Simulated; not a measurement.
The calculation used an electronic-structure code, DFT PBE, scalar-relativistic, plane waves, PAW. Settings: cutoff 420 eV, Γ-centred meshes spaced at most about 0.3 Å⁻¹ (2π included), Gaussian smearing. No spin polarisation.

All energies are static (0 K, no zero-point motion).

Compare these two cells of ScAl₅N₆, each relaxed at this level.

A.

Space group Cmmm (No. 65). a = 4.196 Å, b = 12.345 Å, c = 4.192 Å, α = 90.00°, β = 90.00°, γ = 90.00°
| atom | site | symmetry | x | y | z |
| --- | --- | --- | --- | --- | --- |
| Sc | 2a | mmm | 0.0000 | 0.0000 | 0.0000 |
| Al | 4i | m2m | 0.0000 | 0.3328 | 0.0000 |
| Al | 4j | m2m | 0.5000 | 0.3308 | 0.5000 |
| Al | 2c | mmm | 0.5000 | 0.0000 | 0.5000 |
| N | 4j | m2m | 0.5000 | 0.1656 | 0.5000 |
| N | 4i | m2m | 0.0000 | 0.1744 | 0.0000 |
| N | 2d | mmm | 0.0000 | 0.0000 | 0.5000 |
| N | 2b | mmm | 0.5000 | 0.0000 | 0.0000 |

B.

Space group P4/mmm (No. 123). a = 2.960 Å, b = 2.960 Å, c = 12.390 Å, α = 90.00°, β = 90.00°, γ = 90.00°
| atom | site | symmetry | x | y | z |
| --- | --- | --- | --- | --- | --- |
| Sc | 1d | 4/mmm | 0.5000 | 0.5000 | 0.5000 |
| Al | 2g | 4mm | 0.0000 | 0.0000 | 0.6774 |
| Al | 2h | 4mm | 0.5000 | 0.5000 | 0.8393 |
| Al | 1a | 4/mmm | 0.0000 | 0.0000 | 0.0000 |
| N | 2g | 4mm | 0.0000 | 0.0000 | 0.8389 |
| N | 1c | 4/mmm | 0.5000 | 0.5000 | 0.0000 |
| N | 2h | 4mm | 0.5000 | 0.5000 | 0.3209 |
| N | 1b | 4/mmm | 0.0000 | 0.0000 | 0.5000 |

Question: Which arrangement of the elements on these sites is preferred, and by what margin?

Answer: B is lower, by 19 meV/atom. The two share one framework of sites and differ in which element sits where. A has Sc and Al ordered on rock salt sites, space group Cmmm (No. 65), 9.0 Å³/atom and a gap of 2.17 eV on its mesh; B has Sc and Al ordered on rock salt sites, space group P4/mmm (No. 123), 9.0 Å³/atom and a gap of 0.74 eV. Counting N atoms around Al and Sc (those within 1.25 times the shortest such distance or 1.15 times the sum of covalent radii, 1.27 where that leaves under three), A and B both have Sc 6, Al 6. Both come from invented guesses. The lowest form computed isn't among them: it has Sc and Al ordered on rock salt sites, space group P-3m1 (No. 164), 9.0 Å³/atom and lies 22 meV/atom below the best shown.

Kohn–Sham gaps at this level usually fall short of measured ones. Cells relaxed within their symmetry can be saddle points.
